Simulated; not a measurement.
Li₃As built on the BiF3 prototype, relaxed with r2SCAN, was run under altered settings. All numbers are computed, without spin polarisation but where a row says otherwise.

```
CELL_PARAMETERS angstrom
0.00000 3.05386 3.05386
3.05386 0.00000 3.05386
3.05386 3.05386 0.00000
ATOMIC_POSITIONS crystal
Li 0.25000 0.25000 0.25000
Li 0.75000 0.75000 0.75000
Li 0.50000 0.50000 0.50000
As 0.00000 0.00000 0.00000
```

The base run's other keys:
```yaml
kpoints:
  mp_grid: { grid: [4, 4, 4] }
hamiltonian:
  xc: hse06
scf:
  occupations: { method: fixed }
  n_extra_bands: 5
```

It takes 12 iterations with 1139 plane waves at 420 eV and 8 k points, and leaves a mean stress of -0.33 GPa. The gap over this mesh is 1.778 eV. It ran on 4 threads of Arm Neoverse V1 (shared host).

Outcomes, with energy and stress as changes against the base:
```tsv
setting	outcome	ΔF (meV/atom)	Δ mean stress (GPa)	gap on the mesh (eV)	iterations	wall time
PBE hybrid, exx coeff 0.4, unscreened	converged	–	-0.4	3.240	17	7.2 s
PBE hybrid, exx coeff 0.2, omega 0.3 1/Å	converged	–	+0.3	1.525	10	6.2 s
basis.ecutwfc: 40	not converged	–	–	–	18	1.2 s
kpoints.mp_grid.grid: [3, 3, 3]	converged	+41	+0.3	2.390	12	3.7 s
```
A dash marks a value that wasn't obtained or can't be compared. Stress is positive in compression. The base took 6.4 s.

- PBE hybrid, exx coeff 0.4, unscreened. That is 40 % exact exchange, at all ranges, against HSE06's 25 % screened at 0.208 1/Å. The mean stress moves by -0.4 GPa and the gap on the mesh by +1.462 eV (to 3.240). Totals of different functionals aren't comparable.
- PBE hybrid, exx coeff 0.2, omega 0.3 1/Å. That is 20 % exact exchange, screened with ω = 0.3 1/Å, against HSE06's 25 % screened at 0.208 1/Å. The mean stress moves by +0.3 GPa and the gap on the mesh by -0.252 eV (to 1.525). Totals of different functionals aren't comparable.
- basis.ecutwfc: 40. The iterations end on a state that fails one of the program's checks, so there is no result. Error: refused after 4 iterations: little_group_invariance = 1.94e0 (threshold 2.00e-3); the state that met every other criterion of the hybrid outer loop has lost the crystal's symmetry and is not regaining it fast enough for `scf.exx.max_outer_iter` (outer cycles, not inner-SCF steps) […]
- kpoints.mp_grid.grid: [3, 3, 3]. The free energy moves by +41 meV an atom, the mean stress by +0.3 GPa and the gap on the mesh by +0.612 eV (to 2.390). The gap changes mostly because other points are sampled; a mesh that misses a band edge overestimates it. The mesh is too coarse.

The runs are scalar-relativistic, without spin-orbit coupling.

The stress of a hybrid is loosely converged in these runs.

The meshes of the hybrids are coarse, so their gaps aren't converged to the digits shown.
